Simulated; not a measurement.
# Transmission past a defect: Mo wire along [111], 4 atoms a period, CO placed on top of one Mo

Wanted: the relaxed defect and the transmission past it, beside the channels of the perfect wire.

Program: an electronic-structure code. Level of theory: DFT PBE, plane waves, PAW; relaxation of a wire's period, in the first sound run; inputs show where later runs differ. Results are calculated unless marked as measured.

Report form: the programs' logs are mostly left out.

**1. The structure**

The cell holds 4 atoms: 4 Mo. Its edges and angles: a = 11.269 Å, b = 9.380 Å, c = 2.737 Å, α = 90.0°, β = 90.0°, γ = 90.0°. Vacuum lies along a and b. The structure's axis is c.

**2. Relaxing the period**

Band widths follow the bond lengths, so the wire is relaxed first. The atoms and the third cell vector are free; the box across stays fixed as vacuum. A Fermi-Dirac smearing is set since the result may be a metal. The pressure printed is a third of the stress's trace over the whole box, vacuum included; only the stress along the axis is relaxed.

Contents of input.yaml:

```yaml
crystal:
  lattice:
    - [11.269, 0.0, 0.0]
    - [0.0, 9.38, 0.0]
    - [0.0, 0.0, 2.736640276]
  atoms:
    - { symbol: Mo, position: [0.301712663, 0.500006887, 0.0] }
    - { symbol: Mo, position: [0.499996222, 0.362473348, 0.333333333] }
    - { symbol: Mo, position: [0.499996222, 0.637540426, 0.666666667] }
    - { symbol: Mo, position: [0.698279781, 0.500006887, 0.0] }
kpoints:
  mp_grid: { grid: [1, 1, 30] }
scf:
  occupations: { method: fermi_dirac, width: 0.05 }
hamiltonian:
  xc: pbe
relax:
  cell: { fix: [a, b, alpha, beta, gamma] }
  max_steps: 60
```

Command:

```
$ dft run input.yaml --threads 4 --pin off --max-ram 16384MiB --backend cpu --events-out ev --progress --plain --runs-dir out
```

Wall time 19 s (4 threads of Arm Neoverse V2, shared host); peak memory 0.56 GiB; 72 s of CPU time.

The steps of the relaxation:

```csv
step,energy less that of the first step (eV),largest force component (eV/Å),pressure (GPa),volume (Å³)
1,0.0000,3.2179,-6.63,289.27
2,-1.4899,0.7497,-0.43,283.26
3,-1.6135,0.5077,0.78,283.64
4,-1.6328,0.1174,-0.01,285.00
5,-1.6346,0.0829,0.00,286.06
6,-1.6369,0.0411,0.07,287.77
7,-1.6371,0.0077,0.04,288.09
8*,-1.6370,0.0079,0.04,288.09
```

Relaxation steps marked * repeat the geometry before them on a plane-wave basis chosen anew for their cell, so energy and pressure can jump there.

Forces are held to the 4 operations that the run works with; a distortion that breaks them can't arise in this run.

| cell as run | before | after | change |
| --- | --- | --- | --- |
| c (Å) | 2.737 | 2.725 | -0.4 % |

The atoms that moved most (Å, along periodic axes as changes of fractional coordinates times the final cell, across vacuum about the mean position):

```
atom      dx      dy      dz  length
 Mo1   0.275   0.000   0.000   0.275
 Mo4  -0.275   0.000   0.000   0.275
 Mo2   0.000   0.115  -0.133   0.176
 Mo3   0.000  -0.115   0.133   0.176
```

Numbers from this step:

* energy at zero smearing: -19815.5939 eV
* cell length along the wire: 2.725 Å

The cell's length comes to 2.725 Å with spin left out.

**3. The perfect wire**

This step: DFT PBE, plane waves, PAW; channels and complex bands of a perfect wire.

At the relaxed period the Bloch states of the perfect wire are found at each energy: those that move forward count the open channels, and those that decay describe how a disturbance dies away inside the wire itself. An energy step of 0.035 eV is under the 0.039 eV that the program asks for its thermal average at 300 K.

Contents of input.yaml:

```yaml
crystal:
  lattice:
    - [11.269, 0.0, 0.0]
    - [0.0, 9.38, 0.0]
    - [0.0, 0.0, 2.7254337857]
  atoms:
    - { symbol: Mo, position: [0.326138264, 0.500006887, 0.0] }
    - { symbol: Mo, position: [0.499996222, 0.374747849, 0.284461859] }
    - { symbol: Mo, position: [0.499996222, 0.625265925, 0.715538141] }
    - { symbol: Mo, position: [0.67385418, 0.500006887, 0.0] }
kpoints:
  mp_grid: { grid: [1, 1, 30] }
scf:
  occupations: { method: fermi_dirac, width: 0.05 }
hamiltonian:
  xc: pbe
output:
  transmission:
    e_range: [-1.26, 1.26]
    de: 0.035
    kmesh: [1, 1]
    reduced_basis: true
    leads: [[0, 0]]
basis:
  ecutwfc: "350 eV"
```

The job ended after 2.1 min (4 threads; peak memory 1.3 GiB; 7.3 min of CPU time).

Numbers from this step:

| Quantity | Value |
| --- | --- |
| energy at zero smearing | -19815.5810 eV |
| channels at the energy nearest the Fermi level, one spin | 4 |
| conductance of the lead as this run defines it | 4.130 G₀ |
| band gap | 0 eV |

Open channels of the lead, one spin against energy, zero at the Fermi level:

energy (eV), open channels of the lead, one spin and a bar from the least value:
```
    -1.26       3.00 #####
    -1.19       5.00 ###############
    -1.12       4.00 ##########
    -1.05       2.00 
    -0.98       4.00 ##########
    -0.91       6.00 ####################
    -0.84       6.00 ####################
    -0.77       6.00 ####################
    -0.70       6.00 ####################
    -0.63       8.00 ##############################
    -0.59       6.00 ####################
    -0.53       4.00 ##########
    -0.46       5.00 ###############
    -0.39       5.00 ###############
    -0.32       5.00 ###############
    -0.24       5.00 ###############
    -0.17       5.00 ###############
    -0.10       5.00 ###############
    -0.04       4.00 ##########
     0.00       4.00 ##########
     0.04       4.00 ##########
     0.10       4.00 ##########
     0.17       4.00 ##########
     0.24       4.00 ##########
     0.32       6.00 ####################
     0.39       6.00 ####################
     0.46       6.00 ####################
     0.53       8.00 ##############################
     0.59       8.00 ##############################
     0.63       8.00 ##############################
     0.70       8.00 ##############################
     0.77       7.00 #########################
     0.84       7.00 #########################
     0.91       7.00 #########################
     0.98       6.00 ####################
     1.05       6.00 ####################
     1.12       6.00 ####################
     1.19       7.00 #########################
     1.26       5.00 ###############
```

The slowest values at each energy, most degenerate partners merged, listed up to 1.5 1/Å. The Im kz of the slowest decaying states by energy, zero at the Fermi level:

```csv
energy (eV),decay 1 (Å⁻¹),decay 2 (Å⁻¹),decay 3 (Å⁻¹),decay 4 (Å⁻¹)
-1.190,0.144,0.177,0.188,0.357
-1.015,0.0940,0.186,0.215,0.322
-0.805,0.192,0.241,0.269,0.367
-0.595,0.0364,0.135,0.197,0.309
-0.385,0.132,0.188,0.225,0.292
-0.210,0.134,0.170,0.246,0.357
0.000,0.0735,0.0891,0.127,0.158
0.210,0.0603,0.128,0.146,0.175
0.385,0.107,0.170,0.221,0.277
0.595,0.181,0.239,0.259,0.305
0.805,0.144,0.163,0.175,0.233
1.015,0.0609,0.164,0.213,0.272
1.190,0.0187,0.216,0.217,0.278
```

By hand: the program gives 3.0275 × 10^14 S/m² over the cell's cross-section of 105.70 Å² = 1.057 × 10^-18 m², so one cell conducts 3.200 × 10^-4 S. Divided by G0 = 2e²/h = 7.748 × 10^-5 S this is 4.13 G0, a resistance of 3.12 kΩ.

At the computed energy nearest the Fermi level there are 4 channels a spin, and the thermal average gives 4.13 G₀.

**4. Relaxation of the scattering region**

This step: DFT PBE, plane waves, PAW; relaxation of a junction in a wire, ends held.

System of this step: Mo wire along [111], 4 atoms a period, CO placed on top of one Mo. The cell holds 38 atoms: 36 Mo, 1 C and 1 O. Cell: a = 11.269 Å, b = 9.380 Å, c = 24.529 Å, α = 90.0°, β = 90.0°, γ = 90.0°. Regions: held atoms, 24 atoms (24 Mo); free atoms, 14 atoms (12 Mo, 1 C and 1 O). Vacuum lies along a and b. The structure's axis is c.

14 atoms at the defect are free to relax, while 24 stay where the perfect wire has them, so that the ends still repeat as a lead. The cutoff is set under the files' recommended one to save time.

Contents of input.yaml:

```yaml
crystal:
  lattice:
    - [11.269, 0.0, 0.0]
    - [0.0, 9.38, 0.0]
    - [0.0, 0.0, 24.5289040713]
  atoms:
    - { symbol: Mo, position: [0.326138264, 0.500006887, 0.0] }
    - { symbol: Mo, position: [0.499996222, 0.374747849, 0.031606873] }
    - { symbol: Mo, position: [0.499996222, 0.625265925, 0.079504238] }
    - { symbol: Mo, position: [0.67385418, 0.500006887, 0.0] }
    - { symbol: Mo, position: [0.326138264, 0.500006887, 0.111111111] }
    - { symbol: Mo, position: [0.499996222, 0.374747849, 0.142717984] }
    - { symbol: Mo, position: [0.499996222, 0.625265925, 0.190615349] }
    - { symbol: Mo, position: [0.67385418, 0.500006887, 0.111111111] }
[... 26 atom lines left out ...]
    - { symbol: Mo, position: [0.499996222, 0.625265925, 0.968393127] }
    - { symbol: Mo, position: [0.67385418, 0.500006887, 0.888888889] }
    - { symbol: C, position: [0.499989487, 0.870468483, 0.523948682], spin: 0.4 }
    - { symbol: O, position: [0.499986119, 0.993069763, 0.523948682], spin: 0.4 }
magnetization:
  spin_polarized: true
kpoints:
  mp_grid: { grid: [1, 1, 2] }
scf:
  occupations: { method: fermi_dirac, width: 0.1 }
hamiltonian:
  xc: pbe
relax:
  constraints:
    - { sites: [0, 1, 2, 3, 4, 5, 6, 7, 8, 9, 10, 11, 24, 25, 26, 27, 28, 29, 30, 31, 32, 33, 34, 35] }
  f_tol: 0.06
  max_steps: 35
basis:
  ecutwfc: "350 eV"
```

Run time: 25 min. Hardware: 4 threads; peak memory 8 GiB.

Relaxation path:

```
step  energy less that of the first step (eV)  largest force component (eV/Å)
   1                                   0.0000                          2.7536
   2                                  -0.3227                          1.2597
   3                                  -0.3610                          0.2123
   4                                  -0.3765                          0.1689
   5                                  -0.3835                          0.3880
   6                                  -0.3824                          0.1803
   7                                  -0.3871                          0.0519
   8                                  -0.3894                          0.0379
   9                                  -0.3915                          0.0947
  10                                  -0.3929                          0.1956
  11                                  -0.3963                          0.3666
  12                                  -0.4024                          0.4168
  13                                  -0.4061                          0.4770
  14                                  -0.4150                          0.2679
  15                                  -0.4227                          0.1386
  16                                  -0.4314                          0.1992
  17                                  -0.4456                          0.3886
  18                                  -0.4577                          0.3974
  19                                  -0.4610                          0.0741
  20                                  -0.4616                          0.0621
  21                                  -0.4621                          0.0147
```

Relaxation step 6 was tried and not accepted.

The run keeps the 2 symmetry operations that it works with, so distortions that break them were not tested.

The atoms that moved most (Å):

```
atom      dx      dy      dz  length
 O38   0.000  -1.024  -2.150   2.381
 C37   0.000  -0.610  -1.192   1.339
Mo17  -0.002  -0.084   0.015   0.086
Mo20   0.002  -0.084   0.015   0.086
Mo21  -0.016  -0.035   0.025   0.046
Mo24   0.016  -0.035   0.025   0.046
Mo14   0.000  -0.045   0.004   0.045
Mo18   0.000  -0.039   0.005   0.040
```

Final coordinates:

```cif
data_structure
_symmetry_space_group_name_H-M 'P 1'
_symmetry_Int_Tables_number 1
_cell_length_a 11.2690
_cell_length_b 9.3800
_cell_length_c 24.5289
_cell_angle_alpha 90.000
_cell_angle_beta 90.000
_cell_angle_gamma 90.000
_cell_volume 2592.78
loop_
_atom_site_label
_atom_site_type_symbol
_atom_site_fract_x
_atom_site_fract_y
_atom_site_fract_z
_atom_site_occupancy
Mo1 Mo 0.32614 0.50001 0.00000 1
Mo2 Mo 0.50000 0.37475 0.03161 1
Mo3 Mo 0.50000 0.62527 0.07950 1
Mo4 Mo 0.67385 0.50001 0.00000 1
Mo5 Mo 0.32614 0.50001 0.11111 1
Mo6 Mo 0.50000 0.37475 0.14272 1
Mo7 Mo 0.50000 0.62527 0.19062 1
Mo8 Mo 0.67385 0.50001 0.11111 1
Mo9 Mo 0.32614 0.50001 0.22222 1
Mo10 Mo 0.50000 0.37475 0.25383 1
Mo11 Mo 0.50000 0.62527 0.30173 1
Mo12 Mo 0.67385 0.50001 0.22222 1
Mo13 Mo 0.32730 0.49909 0.33474 1
Mo14 Mo 0.50000 0.36997 0.36512 1
Mo15 Mo 0.50000 0.62809 0.41394 1
Mo16 Mo 0.67269 0.49909 0.33474 1
Mo17 Mo 0.32599 0.49104 0.44507 1
Mo18 Mo 0.50000 0.37055 0.47627 1
Mo19 Mo 0.50000 0.62865 0.52400 1
Mo20 Mo 0.67400 0.49104 0.44507 1
Mo21 Mo 0.32471 0.49624 0.55658 1
Mo22 Mo 0.50000 0.37241 0.58799 1
Mo23 Mo 0.50000 0.62781 0.63552 1
Mo24 Mo 0.67528 0.49624 0.55658 1
Mo25 Mo 0.32614 0.50001 0.66667 1
Mo26 Mo 0.50000 0.37475 0.69827 1
Mo27 Mo 0.50000 0.62527 0.74617 1
Mo28 Mo 0.67385 0.50001 0.66667 1
Mo29 Mo 0.32614 0.50001 0.77778 1
Mo30 Mo 0.50000 0.37475 0.80938 1
Mo31 Mo 0.50000 0.62527 0.85728 1
Mo32 Mo 0.67385 0.50001 0.77778 1
Mo33 Mo 0.32614 0.50001 0.88889 1
Mo34 Mo 0.50000 0.37475 0.92050 1
Mo35 Mo 0.50000 0.62527 0.96839 1
Mo36 Mo 0.67385 0.50001 0.88889 1
C37 C 0.50000 0.80547 0.47534 1
O38 O 0.50000 0.88391 0.43631 1
```

Numbers from this step:

```
energy at zero smearing : -179158.6864 eV
```

The largest force component on a free atom ends at 0.015 eV/Å, under the limit of 0.06. C ends nearest to O at 1.21 Å, Mo at 2.04 Å and Mo at 2.24 Å.

(Part 1 of 2 ends here.)

[Logs are printed without paths, hosts, clocks, repeated set-up lines and the standing remarks that a program may print on its own settings, such as how far it seeks lower states.]

[Hosts, paths, dates, database ids (printed as entryN), source tags and the programs' standing remarks are cut or masked in the printed files.]
